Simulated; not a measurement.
Theory: DFT PBE, scalar-relativistic, plane waves, PAW. Settings: cutoff 420 eV, Γ-centred meshes spaced at most about 0.3 Å⁻¹, and about 0.25 Å⁻¹ or finer for metals (2π included), Gaussian smearing. No spin polarisation.

These are static total energies at zero pressure.

Two forms of Ga₃B₂Sb₅ were relaxed alike.

1.

```yaml
crystal:
  lattice:
    - [-2.04425, 10.24746, 2.95442]
    - [2.04425, -10.24746, 2.95442]
    - [2.04425, 10.24746, -2.95442]
  atoms:
    - { symbol: Ga, position: [0.20105, 0.00102, 0.20003] }
    - { symbol: Ga, position: [0.80099, 0.00102, 0.79997] }
    - { symbol: Ga, position: [0.00013, 0.00013, 0.00000] }
    - { symbol: B, position: [0.40756, 0.00182, 0.40574] }
    - { symbol: B, position: [0.59608, 0.00182, 0.59426] }
    - { symbol: Sb, position: [0.91092, 0.22426, 0.68666] }
    - { symbol: Sb, position: [0.53759, 0.22426, 0.31334] }
    - { symbol: Sb, position: [0.18909, 0.28891, 0.90018] }
    - { symbol: Sb, position: [0.71788, 0.21788, 0.50000] }
    - { symbol: Sb, position: [0.38872, 0.28891, 0.09982] }
```

2.

```yaml
crystal:
  lattice:
    - [-2.04551, 2.04551, 14.88084]
    - [2.04551, -2.04551, 14.88084]
    - [2.04551, 2.04551, -14.88084]
  atoms:
    - { symbol: Ga, position: [0.80500, 0.80500, 0.00000] }
    - { symbol: Ga, position: [0.00000, 0.00000, 0.00000] }
    - { symbol: Ga, position: [0.19500, 0.19500, 0.00000] }
    - { symbol: B, position: [0.40260, 0.40260, 0.00000] }
    - { symbol: B, position: [0.59740, 0.59740, 0.00000] }
    - { symbol: Sb, position: [0.36056, 0.86056, 0.50000] }
    - { symbol: Sb, position: [0.94466, 0.44466, 0.50000] }
    - { symbol: Sb, position: [0.55534, 0.05534, 0.50000] }
    - { symbol: Sb, position: [0.13944, 0.63944, 0.50000] }
    - { symbol: Sb, position: [0.75000, 0.25000, 0.50000] }
```

**Question.** Which is lower in energy, and by how much?

**Answer.** Cell 1 is lower, by 42 meV/atom. Cell 1 has Ga and B ordered on zinc blende sites, space group Imm2 (No. 44), 24.8 Å³/atom and no gap on its mesh; cell 2 has Ga and B ordered on zinc blende sites, space group I-4m2 (No. 119), 24.9 Å³/atom and no gap. Counting Sb atoms around B and Ga (those within 1.25 times the shortest such distance or 1.15 times the sum of covalent radii, 1.27 where that leaves under three), cell 1 and cell 2 both have Ga 4, B 4. Even the lower one lies +0.15 eV/atom against the reference forms of the elements (uncorrected), so neither is stable at this level. Both come from invented guesses.

Spin–orbit coupling, which can matter for Sb, is left out. Cells relaxed within their symmetry can be saddle points.
